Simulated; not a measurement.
Method: DFT PBE, scalar-relativistic, plane waves, PAW. All cells share a 420 eV cutoff and Γ-centred k meshes spaced at most about 0.3 Å⁻¹ (about 0.25 or finer for metals, 2π included). No spin polarisation.

These are static total energies at zero pressure.

Two relaxed structures of LaCuIr₄:

A.

```
CELL_PARAMETERS angstrom
4.36775 0.00000 0.00000
-2.18388 3.78258 0.00000
0.00000 0.00000 6.68474
ATOMIC_POSITIONS crystal
La 0.00000 0.00000 0.00000
Cu 0.00000 0.00000 0.50000
Ir 0.33333 0.66667 0.69088
Ir 0.33333 0.66667 0.30911
Ir 0.66667 0.33333 0.69088
Ir 0.66667 0.33333 0.30911
```

B.

```
CELL_PARAMETERS angstrom
0.00000 3.76552 3.76552
3.76552 0.00000 3.76552
3.76552 3.76552 0.00000
ATOMIC_POSITIONS crystal
La 0.00000 0.00000 0.00000
Cu 0.25000 0.25000 0.25000
Ir 0.62453 0.62453 0.12640
Ir 0.62453 0.12640 0.62453
Ir 0.12640 0.62453 0.62453
Ir 0.62453 0.62453 0.62453
```

Question: Which form is favoured at zero pressure, and by what margin per atom?

Answer: A is lower, by 10 meV/atom. A has space group P6/mmm (No. 191), 18.4 Å³/atom and no gap on its mesh; B has space group F-43m (No. 216), 17.8 Å³/atom and no gap. Counting all near atoms (those within 1.25 times the shortest distance at each site; a plus sign parts nearer from farther groups), A has La 14, Cu 12+2, Ir 4+3 and B has La 16, Cu 16, Ir 6+6. The lower one is the more open, so pressure narrows the difference. Both come from invented guesses.

The k mesh leaves some 4 meV/atom of noise in the energy of each metallic cell. Spin–orbit coupling, which can matter for Ir, is left out. Cells relaxed within their symmetry can be saddle points.
